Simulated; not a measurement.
Crystal: NaCrO2.

```
Na Cr O
1.0
     1.49906    0.86548    5.44216
    -1.49906    0.86548    5.44216
     0.00000   -1.73096    5.44216
Na Cr O
1 1 2
Direct
  0.50000 0.50000 0.50000
  0.00000 0.00000 0.00000
  0.26670 0.26670 0.26670
  0.73330 0.73330 0.73330
```

The cell was built by a generator and isn't the measured one.

* Program: an electronic-structure code
* Task: relaxation of cell and atoms
* Functional: PBE
* Potentials or basis: built-in PAW
* Cutoff: 420 eV (not typed: the program's choice for these potentials)
* k mesh: 7 × 7 × 7
* Occupations: fermi-dirac, width 0.05 eV
* Spin: collinear spin, ferromagnetic start
* Starting moments: [0.0, 3.0, 0.0, 0.0] μB

At the start: volume 10.59 Å³/atom.

Problem. How do energy, volume and symmetry change on relaxing?

Solution. It ends after 7 steps and the volume is 10.52 Å³/atom (-0.7 %); space group R-3m (No. 166, to 0.05 Å); moment 3.00 μB per cell.

Step by step:
```csv
step,energy change (eV),largest force (eV/Å),volume (Å³)
1,0.0000,0.5327,42.36
2,-0.0269,0.0921,42.31
3,-0.0303,0.0234,42.12
4,-0.0305,0.0010,42.09
5,-0.0301,0.0007,42.09
6,-0.0302,0.0016,42.08
7,-0.0301,0.0015,42.08
```

Final structure:
```
CELL_PARAMETERS angstrom
1.51015 0.87189 5.32701
-1.51015 0.87189 5.32701
0.00000 -1.74378 5.32701
ATOMIC_POSITIONS crystal
Na 0.50000 0.50000 0.50000
Cr 0.00000 0.00000 0.00000
O 0.26832 0.26832 0.26832
O 0.73168 0.73168 0.73168
```

Caveat: the plane-wave basis is chosen anew once the cell has moved, so the energies of steps on either side of that aren't comparable; the pressure holds a Pulay correction of +0.6 GPa for the finite cutoff; a cell with one magnetic atom can't hold antiferromagnetic order, which such compounds often take.

Time and hardware: the PBE cell relaxation behind this (4 atoms in its input) took 23 s of wall time on 2 threads of Arm Neoverse V1, with a peak memory of 0.38 GiB. Command: `dft run input.yaml --threads 2 --pin off --max-ram 5632MiB --backend cpu --events-out ev --progress --plain --runs-dir out`. The host was shared, and the program was a development build.
